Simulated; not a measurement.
Computed with DFT PBE, scalar-relativistic, plane waves, PAW. Settings: cutoff 420 eV, Γ-centred meshes spaced at most about 0.3 Å⁻¹, and about 0.25 Å⁻¹ or finer for metals (2π included), Gaussian smearing. No spin polarisation.

These are static total energies at zero pressure.

Problem. Which of these relaxed structures of InGaN2 is the lowest in energy?
A.

```cif
data_structure
_symmetry_space_group_name_H-M 'I-42d'
_symmetry_Int_Tables_number 122
_cell_length_a 4.8180
_cell_length_b 4.8180
_cell_length_c 9.4771
_cell_angle_alpha 90.000
_cell_angle_beta 90.000
_cell_angle_gamma 90.000
_cell_volume 219.99
loop_
_atom_site_label
_atom_site_type_symbol
_atom_site_symmetry_multiplicity
_atom_site_Wyckoff_symbol
_atom_site_fract_x
_atom_site_fract_y
_atom_site_fract_z
_atom_site_occupancy
In1 In 4 b 0.50000 0.50000 0.00000 1
Ga1 Ga 4 a 0.00000 0.00000 0.00000 1
N1 N 8 d 0.21443 0.75000 0.12500 1
```

B.

```cif
data_structure
_symmetry_space_group_name_H-M 'R-3m:H'
_symmetry_Int_Tables_number 166
_cell_length_a 3.1751
_cell_length_b 3.1751
_cell_length_c 15.6265
_cell_angle_alpha 90.000
_cell_angle_beta 90.000
_cell_angle_gamma 120.000
_cell_volume 136.43
loop_
_atom_site_label
_atom_site_type_symbol
_atom_site_symmetry_multiplicity
_atom_site_Wyckoff_symbol
_atom_site_fract_x
_atom_site_fract_y
_atom_site_fract_z
_atom_site_occupancy
In1 In 3 b 0.66667 0.33333 0.83333 1
Ga1 Ga 3 a 0.00000 0.00000 0.00000 1
N1 N 6 c 0.33333 0.66667 0.92455 1
```

C.

```cif
data_structure
_symmetry_space_group_name_H-M 'P4/mmm'
_symmetry_Int_Tables_number 123
_cell_length_a 3.9997
_cell_length_b 3.9997
_cell_length_c 10.1858
_cell_angle_alpha 90.000
_cell_angle_beta 90.000
_cell_angle_gamma 90.000
_cell_volume 162.95
loop_
_atom_site_label
_atom_site_type_symbol
_atom_site_symmetry_multiplicity
_atom_site_Wyckoff_symbol
_atom_site_fract_x
_atom_site_fract_y
_atom_site_fract_z
_atom_site_occupancy
In1 In 1 b 0.00000 0.00000 0.50000 1
Ga1 Ga 1 d 0.50000 0.50000 0.50000 1
N1 N 2 g 0.00000 0.00000 0.05412 1
```

Solution. A. The next of these, B, lies 0.37 eV/atom higher. Forms: A chalcopyrite type, I-42d; B R-3m; C P4/mmm. Counting N atoms around Ga and In (those within 1.25 times the shortest such distance or 1.15 times the sum of covalent radii, 1.27 where that leaves under three; a plus sign parts nearer from farther groups; the shortest distance is added where it exceeds 1.18 times the sum of covalent radii): A has In 4, Ga 4; B has In 6, Ga 6; C has In 2+2 from 4.5 Å, Ga 8+8 from 5.4 Å. C holds N–N pairs as short as in free N₂ molecules (shortest 1.10 Å) (bonds between like non-metal atoms; other contacts aren't counted). Origin: A, invented, then shaken at random and relaxed again; B and C, invented. Shaken at random and relaxed again, A came back.

The k mesh leaves some 4 meV/atom of noise in the energy of each metallic cell. No dispersion correction is applied, so the spacing and binding between layers, chains or molecules are poorly described (P4/mmm), and this can change margins and order among such cells. Cells without such a test can be saddle points. Some candidate types were left out of the draw beforehand, so a known form may be missing.
